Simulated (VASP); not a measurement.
Set up this calculation in VASP 6.6.1, as the native input.

```
Task                   : single point
Functional             : r2SCAN
Potentials or basis    : VASP PAW PBE potentials, release 64 (Y_sv, N)
Cutoff                 : 520 eV
k mesh                 : 8 × 8 × 8
Occupations            : gaussian, width 0.01 eV
Spin                   : no spin polarisation
Dipole correction      : no
Further INCAR settings : ALGO = Normal; EDIFF = 1e-07; NBANDS = 15
```

YN:

```
Y N
1.0
    -0.09587    2.53785    2.53785
     2.53785   -0.09587    2.53785
     2.53785    2.53785   -0.09587
Y N
1 1
Direct
  0.99641 0.99641 0.99641
  0.25359 0.25359 0.25359
```

The cell was built by a generator and needn't be a form met in nature.

The cell isn't the ideal one: shear_111 strain -5.5%.

The input as run:

POSCAR

```
YN
1.0
   -0.0958674763      2.5378544009      2.5378544009
    2.5378544009     -0.0958674763      2.5378544009
    2.5378544009      2.5378544009     -0.0958674763
Y N
1 1
Direct
   -0.0035851115     -0.0035851115     -0.0035851115
    0.2535851115      0.2535851115      0.2535851115
```

INCAR.step1

```
PREC = Accurate
ENCUT = 520
ISMEAR = 0
SIGMA = 0.01
LREAL = False
LASPH = True
NELM = 100
NBANDS = 15
GGA = PE
ALGO = Normal
EDIFF = 1E-4
LWAVE = True
LCHARG = False
```

INCAR.step2

```
PREC = Accurate
ENCUT = 520
EDIFF = 1E-7
ISMEAR = 0
SIGMA = 0.01
LREAL = False
LASPH = True
NELM = 100
ALGO = Normal
ISIF = 2
LWAVE = False
LCHARG = True
METAGGA = R2SCAN
LMIXTAU = True
LELF = True
LVHAR = True
NBANDS = 15
ISTART = 1
```

KPOINTS

```
Automatic mesh
0
Gamma
  8 8 8
```

Potentials or basis: VASP PAW PBE potentials, release 64 (Y_sv, N).

The run is started by

```sh
$ cat potpaw_PBE.64/Y_sv/POTCAR potpaw_PBE.64/N/POTCAR > POTCAR
$ cp INCAR.step1 INCAR
$ mpirun -np 1 vasp_std > vasp.out
$ cp INCAR.step2 INCAR
$ mpirun -np 1 vasp_std > vasp.out
```

It gave:

The pressure is 7.1 GPa and the largest force is 0.011 eV/Å. The band gap on the k mesh is 2.60 eV, direct.

Caveat: the PAW data sets were made with another functional, which shifts forces and pressure a little.

It took 63 s on 1 thread of Intel(R) Xeon(R) 6975P-C (Granite Rapids), with other jobs on the host, peak memory 0.2 GiB.
